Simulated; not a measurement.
Two free-standing sheets computed with a PAW code: CaF2 (1T monolayer, relaxed with r2SCAN, a = 3.580 Å); SnF2 (2H monolayer, relaxed with r2SCAN, a = 3.599 Å). These are one-electron levels of isolated sheets against the vacuum level; interface dipoles and quasiparticle corrections are left out. All cells are spin-unpolarised, without nuclear motion, and some may be hypothetical.

```tsv
level	CaF2 valence top (eV)	CaF2 conduction bottom (eV)	SnF2 valence top (eV)	SnF2 conduction bottom (eV)
r2SCAN	-9.26	-1.19	-7.14	-4.61
HSE06	-10.35	-1.26	-7.66	-4.51
PBE0	-10.77	-0.94	-8.04	-4.18
```

Question: Work out the band offsets of the pair with HSE06.

Answer: Valence offset: -7.66 − (-10.35) = 2.69 eV, with SnF2 on top. Conduction offset: |-1.26 − (-4.51)| = 3.25 eV, with SnF2 lower.

Question: Which type of alignment is that, and where do carriers collect?

Answer: Type I: both edges of SnF2 lie inside the gap of CaF2, so electrons and holes collect in SnF2. All levels in the table give this type.

Question: What is the lattice mismatch?

Answer: (3.599 − 3.580)/3.580 = +0.5 %, small enough for a commensurate stack with little strain.

Question: Do the edges of SnF2 straddle the water redox levels at pH 0, −4.44 and −5.67 eV?

Answer: The conduction bottom, -4.51 eV, lies 0.07 eV below H⁺/H₂, and the valence top, -7.66 eV, 1.99 eV below O₂/H₂O: too close to call, since an edge lies within 0.15 eV of a redox level.

Spin-orbit coupling is left out, which matters wherever the heavy atoms make up the band edges.

Where an edge lies off the special points, it is a point of the mesh or the k point where a search put PBE's edge or least direct gap, reused for the other functionals, whose own edges may lie a little apart.

The meshes of the hybrids are coarse, so their gaps aren't converged to the digits shown.

For some runs the program warns that the potential is rough where the density is thin, which bears on empty states near the vacuum.

Run times: 12 timed runs behind this (inputs of 3 atoms) took 4.2 s to 2 min of wall time each (median 39 s), on 2 threads of AMD EPYC 7R13 (Zen 3), plus one NVIDIA H100 GPU for 8 of the runs. Of these: PBE band structure (2 runs), 4.2 to 6.6 s each on 2 threads; r2SCAN relaxation (2 runs), 35 to 40 s each on one NVIDIA H100 GPU, with 2 threads; PBE0 single point (2 runs), 38 to 59 s each on one NVIDIA H100 GPU, with 2 threads; PBE relaxation (2 runs), 73 s to 2 min each on one NVIDIA H100 GPU, with 2 threads. Each time covers all that its run computed. The hosts were shared with other jobs. The program was a development build.
